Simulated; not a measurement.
Is this TiGa₃Se₂ structure a true minimum?

The cell was found from a structure generator's guess, not taken from experiment.

All numbers below come from DFT PBE, scalar-relativistic, plane waves, PAW. Plane waves to 420 eV, a k mesh through Γ of 12×12×4 on the computed 6-atom cell and Gaussian smearing (0.10 eV); no spin polarisation.

The cell below (6 atoms, space group P-3m1 (No. 164)) is relaxed within its symmetry.

```xyz
6
Lattice="3.5422 0.0000 0.0000 -1.7711 3.0677 0.0000 0.0000 0.0000 11.4071" Properties=species:S:1:pos:R:3 pbc="T T T"
Ti    0.0000    0.0000    5.7035
Ga    0.0000    2.0451    1.8635
Ga    1.7711    1.0226    9.5436
Ga    0.0000    0.0000    0.0000
Se    0.0000    2.0451    7.2940
Se    1.7711    1.0226    4.1130
```

For the test a repeat of it with 12 atoms (edges 3.54, 6.14, 11.41 Å) was strained at random (σ = 1.5 % a component), the atoms were moved at random (σ = 0.15 Å), and all was relaxed again on a coarse 6×4×2 mesh (in the run’s order of axes) with 0.20 eV smearing, with no symmetry imposed.

An odd number of electrons in the primitive cell allows no gap without spin; a larger cell or a magnetic state could open one.

Question: Does it come back?

Answer: It doesn't return. The energy falls by 77 meV/atom on that mesh, the volume changes by 3.0 %, and the end has space group P2_1/m (No. 11) at a loose tolerance. Relaxed again on a 6×8×4 mesh with 0.10 eV smearing, the new structure lies 57 meV/atom below the first (mesh in the axes of the run's cell; the cell below is made exact in the group named). Space group P2_1/m (No. 11), monoclinic, a = 6.195 Å, b = 3.652 Å, c = 11.676 Å, β = 103.6°. Ti is surrounded by 6 Se at 2.57–2.60 Å and 6 Ti at 3.54–3.65 Å; around Ga on its first site lie 3 Ga at 2.66–2.67 Å, 1 Se at 2.70 Å and 2 Ga at 2.86 Å; Ga on its second site is surrounded by 4 Ga at 2.66–2.69 Å and 1 Se at 2.67 Å; around Se on its first site lie 3 Ti at 2.58 Å and 1 Ga at 2.70 Å; 2 more sites not described.

```xyz
12
Lattice="6.1948 0.0000 0.0000 0.0000 3.6516 0.0000 -2.7385 0.0000 11.3505" Properties=species:S:1:pos:R:3 pbc="T T T"
Ti    3.3068    2.7387    5.7128
Ti    0.1495    0.9129    5.6378
Ga    4.6512    2.7387    1.5059
Ga    2.7126    0.9129    1.5558
Ga   -1.1949    0.9129    9.8446
Ga    0.7437    2.7387    9.7948
Ga    0.9720    2.7387    0.6154
Ga    2.4842    0.9129   10.7351
Se    4.3189    0.9129    7.2307
Se    1.1840    2.7387    7.1655
Se   -0.8626    2.7387    4.1198
Se    2.2723    0.9129    4.1850
```

Wall times, where recorded: PBE single point (12 atoms), 7.5 s on 4 threads; PBE cell relaxation (3 runs, 6 to 12 atoms), 2.2 to 8.4 min each on 1 to 4 threads. They ran on Arm Neoverse V2. Launch command of the longest: `dft run input.yaml --threads 4 --pin off --max-ram 10240MiB --backend cpu --events-out ev --progress --plain --runs-dir out`. The times give a sense of scale, and aren't a controlled comparison. The hosts were shared with other jobs. The program was a development build.
